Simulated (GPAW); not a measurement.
Crystal: NbW.

```
CELL_PARAMETERS angstrom
0.00000 2.67934 2.67934
2.67934 0.00000 2.67934
2.67934 2.67934 0.00000
ATOMIC_POSITIONS crystal
Nb 0.00000 0.00000 0.00000
W 0.50000 0.50000 0.50000
```

The cell was built by a generator and needn't be a form met in nature.

- Program: GPAW 26.7.0
- Task: relaxation of cell and atoms
- Functional: BLYP
- Dispersion: D3M(BJ)
- Potentials or basis: PAW data sets generated in the run's folder for this functional
- Cutoff: 600 eV
- Basis: pw
- k mesh: 9 × 9 × 9
- Occupations: fermi-dirac, width 0.05 eV
- Spin: no spin polarisation

At the start: pressure -5.5 GPa; volume 19.23 Å³/atom.

Problem. Where does the relaxation end?

Solution. Over 3 steps the energy falls by 11.0 meV/atom and the volume is 18.60 Å³/atom (-3.3 %); space group Fm-3m (No. 225, to 0.05 Å).

The path:
| step | energy change (eV) | largest force (eV/Å) | pressure (GPa) | volume (Å³) |
| --- | --- | --- | --- | --- |
| 1 | 0.0000 | 0.0000 | -5.48 | 38.47 |
| 2 | -0.0147 | 0.0000 | -3.23 | 37.93 |
| 3 | -0.0220 | 0.0000 | 0.12 | 37.20 |

Final structure:
```xyz
2
Lattice="0.0000 2.6494 2.6494 2.6494 0.0000 2.6494 2.6494 2.6494 0.0000" Properties=species:S:1:pos:R:3 pbc="T T T"
Nb    0.0000    0.0000    0.0000
W     2.6494    2.6494    2.6494
```

Caveat: the real-space grid changes only in steps as the cell moves; pairwise dispersion overbinds metals, which lowers pressure and volume.

The GPAW run behind this (2 atoms in its input) needed 56 s on one thread of Intel Xeon Platinum 8488C (Sapphire Rapids). The host was shared with other jobs, which can slow a run.
